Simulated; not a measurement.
CrTe: couplings from the ferromagnetic state against total energies (computed with an electronic-structure code)

Space group F-43m (No. 216), 2 atoms in the cell of the first input below: a = 4.345 Å, b = 4.345 Å, c = 4.345 Å, α = 60.00°, β = 60.00°, γ = 60.00°.

The structure was started from a prototype and need not be a known phase, relaxed without spin–orbit coupling to zero pressure (pressure 0.0 GPa with this functional, without spin–orbit coupling). Functional: PBEsol.

The couplings come from the ferromagnetic state by the force theorem with constrained moments:

```yaml
crystal:
  lattice:
    - [0.0, 3.0720964409, 3.0720964409]
    - [3.0720964409, 0.0, 3.0720964409]
    - [3.0720964409, 3.0720964409, 0.0]
  atoms:
    - { symbol: Cr, position: [0.0, 0.0, 0.0], spin: 3.91 }
    - { symbol: Te, position: [0.25, 0.25, 0.25] }
basis:
  ecutwfc: 420
  ecutrho_ratio: 4
kpoints:
  mp_grid: { grid: [8, 8, 8] }
  band_path:
    path:
      - [[0.0, 0.0, 0.0], [-0.5, -0.5, 0.0], [-0.375, -0.375, 0.25]]
      - [[-0.375, 0.0, 0.375], [0.0, 0.0, 0.0], [0.0, 0.0, 0.5], [-0.5, -0.25, 0.25], [-0.5, -0.5, 0.0]]
    npoints: 6
hamiltonian:
  xc: pbesol
scf:
  occupations: { method: gaussian, width: 0.05 }
  lower_state_search: "off"
output:
  forces: true
  stress: true
  eigenvalues: true
  populations: true
  eigenstates:
    nscf_kmesh: { grid: [8, 8, 8] }
    top_band: c38
    exchange_couplings: { magnetic: [{ site: 0 }], antisymmetric: true }
    magnetocrystalline_anisotropy: {}
magnetization:
  spin_polarized: true
checkpoint:
  read: start.run
  write: ck
  compress: false
  write_wavefunctions: false
  write_every: 100000
```

```bash
dft run input.yaml --threads 4 --pin off --max-ram 9216MiB --backend cpu --events-out ev --progress --plain --runs-dir out
```

start.run is the saved state of an earlier run of the same cell.

Time: 61 s on 4 threads of Intel(R) Xeon(R) Platinum 8488C (Sapphire Rapids) (shared host), peak memory 2.2 GiB.

Couplings between Cr atoms, for E = −Σ(i≠j) J_ij e_i·e_j with unit vectors (each pair counted twice):

```json
{"distance (Å)": "4.345", "neighbours": "12", "J (meV)": "9.603"}
{"distance (Å)": "6.144", "neighbours": "6", "J (meV)": "0.003"}
{"distance (Å)": "7.525", "neighbours": "24", "J (meV)": "-0.254"}
{"distance (Å)": "8.689", "neighbours": "12", "J (meV)": "0.218"}
{"distance (Å)": "9.715", "neighbours": "24", "J (meV)": "-0.136"}
{"distance (Å)": "10.642", "neighbours": "8", "J (meV)": "-0.078"}
{"distance (Å)": "11.495", "neighbours": "48", "J (meV)": "0.020"}
{"distance (Å)": "12.288", "neighbours": "6", "J (meV)": "-0.014"}
{"distance (Å)": "13.034", "neighbours": "24", "J (meV)": "0.011"}
{"distance (Å)": "13.034", "neighbours": "12", "J (meV)": "-0.017"}
```

16 shells out to 16.8 Å enter the sums below; those further out add -0.16 meV to J(0).

Q: All couplings of one atom add up to J(0) = 108.93 meV. What is the mean-field ordering temperature?

A: k_B T = (2/3) J(0), so T = 842.7 K; the program prints 842.7 K, and 599.9 K in Tyablikov's decoupling. Mean field leaves out fluctuations and so overshoots the model's own ordering temperature.

At rigid moments, leaving out the upper third of the empty bands moves a coupling by under 1 % of the largest.

Q: What energy per Cr above the ferromagnet does the model give for the order with wave vector q = (0.000, 0.000, 0.500) in units of the reciprocal cell vectors?

A: E(q) − E(0) = Σ J_ij (1 − cos q·R_ij). The shells that add most, as J × Σ(1 − cos): 9.603 × 12.00 at 4.34 Å, -0.254 × 24.00 at 7.53 Å, -0.136 × 24.00 at 9.71 Å, -0.078 × 16.00 at 10.64 Å, 0.020 × 48.00 at 11.49 Å, 0.012 × 24.00 at 14.41 Å, and -0.01 meV from the 10 other shells kept; in all 105.87 meV.

Each order was then solved self-consistently. The input for the first:

```yaml
crystal:
  lattice:
    - [0.0, 3.0720964409, 3.0720964409]
    - [3.0720964409, 0.0, 3.0720964409]
    - [6.1441928818, 6.1441928818, 0.0]
  atoms:
    - { symbol: Cr, position: [0.0, 0.0, 0.0], spin: 4.0 }
    - { symbol: Te, position: [0.25, 0.25, 0.125] }
    - { symbol: Cr, position: [0.0, 0.0, 0.5], spin: -4.0 }
    - { symbol: Te, position: [0.25, 0.25, 0.625] }
basis:
  ecutwfc: 420
  ecutrho_ratio: 4
kpoints:
  mp_grid: { grid: [10, 10, 5] }
hamiltonian:
  xc: pbesol
scf:
  occupations: { method: gaussian, width: 0.05 }
output:
  forces: true
  stress: true
  eigenvalues: true
  populations: true
  write_density: true
  write_potential: true
  elf: true
  volumetric_format: npy
magnetization:
  spin_polarized: true
```

```bash
dft run input.yaml --threads 4 --pin off --max-ram 9216MiB --backend cpu --events-out ev --progress --plain --runs-dir out
```

Time: 8.3 s on 4 threads of Intel(R) Xeon(R) Platinum 8488C (Sapphire Rapids), with other jobs on the host, peak memory 0.73 GiB.

Total energies count from the ferromagnet on the 10×10×10 mesh, or from a ferromagnetic run in the same doubled cell where its mesh isn't the equal of that (spin moment 3.56 μB).

| order | q | model (meV) | total energies (meV) | largest spin moment (μB) | gap on the mesh (eV) |
| --- | --- | --- | --- | --- | --- |
| collinear order in a doubled cell | 0.000 0.000 0.500 | 105.87 | 136.22 | 3.36 | 0.00 |
| collinear order in a doubled cell | 0.000 0.500 0.500 | 142.92 | 191.02 | 3.31 | 0.00 |

The model has the sign of the total energies in all 2 rows, and meets their size within a third for 2; the largest miss is 48.10 meV. The ferromagnet's own energy moves by 2.7 meV between the 10×10×10 and 8×8×8 meshes, so misses and differences under that size show the mesh as much as the model. The ferromagnet is the lowest of the states tried, which hold no spiral. The couplings are derived for small turns about the ferromagnet.

Caveats: no spin-orbit coupling, which matters for these elements; open shells may stand above their lowest state; the ferromagnetic state is metallic at this level, and the convergence of the total energies in the k-mesh was not tested; the order found in nature may be another, or none; without a Hubbard U the functional can make an insulator metallic, should this be one.
